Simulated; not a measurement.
Molecular dynamics on a 1×1×1 supercell (3 atoms) of SnS2 (CdCl2 type), relaxed with r2SCAN+rVV10. Forces come from r2SCAN in a PAW code: a Langevin thermostat at fixed volume, 800 K, steps of 3 fs. Spin polarisation is off, nuclei are classical, and the run is far too short for thermal averages. The structure comes from a prototype and may be hypothetical.

```yaml
crystal:
  lattice:
    - [1.8307252295, 1.056969704, 6.0176040246]
    - [-1.8307252295, 1.056969704, 6.0176040246]
    - [0.0, -2.1139394081, 6.0176040246]
  atoms:
    - { symbol: Sn, position: [0.0, 0.0, 0.0] }
    - { symbol: S, position: [0.2523399206, 0.2523399206, 0.2523399206] }
    - { symbol: S, position: [0.7476600794, 0.7476600794, 0.7476600794] }
kpoints:
  mp_grid: { grid: [4, 4, 4] }
hamiltonian:
  xc: r2scan
scf:
  occupations: { method: fermi_dirac, width: 0.069 }
md:
  ensemble: nvt_langevin
  temperature: 800
  timestep: 3.0
  n_steps: 30
  initial_velocities: maxwell_boltzmann
  seed: 9015
```

Run as `dft run input.yaml --threads 4 --pin off --max-ram 3686MiB --backend cpu --events-out ev --progress --plain --runs-dir out`. It took 95 s on 4 threads of Arm Neoverse V1 (shared host), load about 1.0 per core; peak host memory 0.58 GiB.

```tsv
step	t (fs)	T (K)	free energy F from step 0 (meV/atom)	kinetic energy (meV/atom)	largest force (eV/Å)
0	0	533	0.0	68.9	0.07
1	3	460	0.6	59.5	0.12
2	6	536	3.1	69.3	0.25
3	9	538	7.7	69.5	0.38
4	12	643	15.0	83.2	0.55
5	15	473	24.0	61.1	0.75
6	18	391	33.0	50.6	0.91
7	21	318	41.6	41.1	1.02
8	24	331	49.1	42.7	1.08
9	27	157	53.8	20.3	1.09
10	30	246	54.8	31.8	1.05
11	33	290	54.4	37.5	1.00
12	36	294	53.0	38.0	0.91
13	39	513	49.7	66.3	0.82
14	42	521	47.4	67.3	0.79
15	45	414	47.0	53.5	0.81
16	48	511	47.7	66.0	0.85
17	51	523	50.8	67.7	0.92
18	54	518	55.1	66.9	1.00
19	57	561	59.1	72.5	1.07
20	60	671	62.9	86.8	1.20
21	63	535	65.5	69.1	1.31
22	66	733	64.3	94.8	1.33
23	69	649	60.1	83.9	1.30
24	72	750	53.7	96.9	1.25
25	75	699	46.5	90.4	1.17
26	78	852	39.3	110.1	1.12
27	81	936	32.1	121.0	1.07
28	84	1078	24.2	139.3	0.99
29	87	881	18.1	113.9	0.88
30	90	906	14.4	117.1	0.75
```

The temperature starts at 533 K, is lowest at step 9 (157 K, 27 fs) and ends at 906 K. The atoms start on their lattice sites with kinetic energy alone, so much of it first passes into potential energy. The first value is 2/3 of the setting, since velocities are drawn without the motion of the centre of mass and T is counted over all atoms. By the last step the atoms have moved 0.06 Å in the root mean square, the drift of the whole cell taken out, 0.08 Å at most.

Positions (Å) and forces (eV/Å) at step 30:
```
Sn  -0.032   0.157  -0.153    -0.014  -0.055   0.458
S    0.004   0.112   4.390    -0.152   0.189   0.264
S   -0.082   0.194  13.410     0.167  -0.134  -0.722
```
